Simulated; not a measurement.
**CaSi₂ in the AlB2-type structure**

Method: PBE, scalar-relativistic; no spin polarisation; PAW, 420 eV, Γ-centred 10×10×8 mesh, 0.05 eV Gaussian smearing; PAW files: the program's generated set soft_2.

```
CELL_PARAMETERS angstrom
4.09165 0.00000 0.00000
-2.04582 3.54347 0.00000
0.00000 0.00000 4.24495
ATOMIC_POSITIONS crystal
Ca 0.00000 0.00000 0.00000
Si 0.33333 0.66667 0.50000
Si 0.66667 0.33333 0.50000
```

The start was a prototype's sites filled with these elements. The Crystallography Open Database lists the compound in space group P-3m1, so this is a trial structure.

The geometry was relaxed with PBE and stays fixed; the gap of the first row includes a band path, the others are on their meshes. A negative pressure means that the level wants a smaller cell.

```csv
level,k-mesh,gap (eV),P (GPa),rough cost (core-min)
PBE,10×10×8,metal,0.0,–
PBEsol,10×10×8,metal,-2.1,0.06
PBE with spin–orbit coupling,10×10×8,metal,0.0,0.4
r²SCAN,"10×10×8, 500 eV",metal,-0.8,0.18
```

Task: What do the gap and the pressure become under LDA (10×10×8)?

Result: Gap zero (metallic), pressure -4.0 GPa; cost roughly 4 core-seconds.

**Why the levels differ.**

To first order a pressure P at this geometry moves the equilibrium volume by ΔV/V ≈ P/B0, with B0 = 55 GPa from PBE's equation of state: r²SCAN −0.83/54.9 = −1.5 %, about 20.2 Å³/atom; PBEsol −2.12/54.9 = −3.9 %, about 19.7 Å³/atom; LDA −4.04/54.9 = −7.4 %, about 19.0 Å³/atom (from 20.52). These are estimates, not relaxations, and those over 6 % overshoot where the cell shrinks, since it stiffens.

The pressures rise from LDA over PBEsol to PBE. The gradient terms favour an uneven density and so weaken the binding; PBEsol's are smaller than PBE's, and LDA has none.

Pressures are a third of the stress tensor's trace; costs are rough, on shared cores (Arm Neoverse V2).
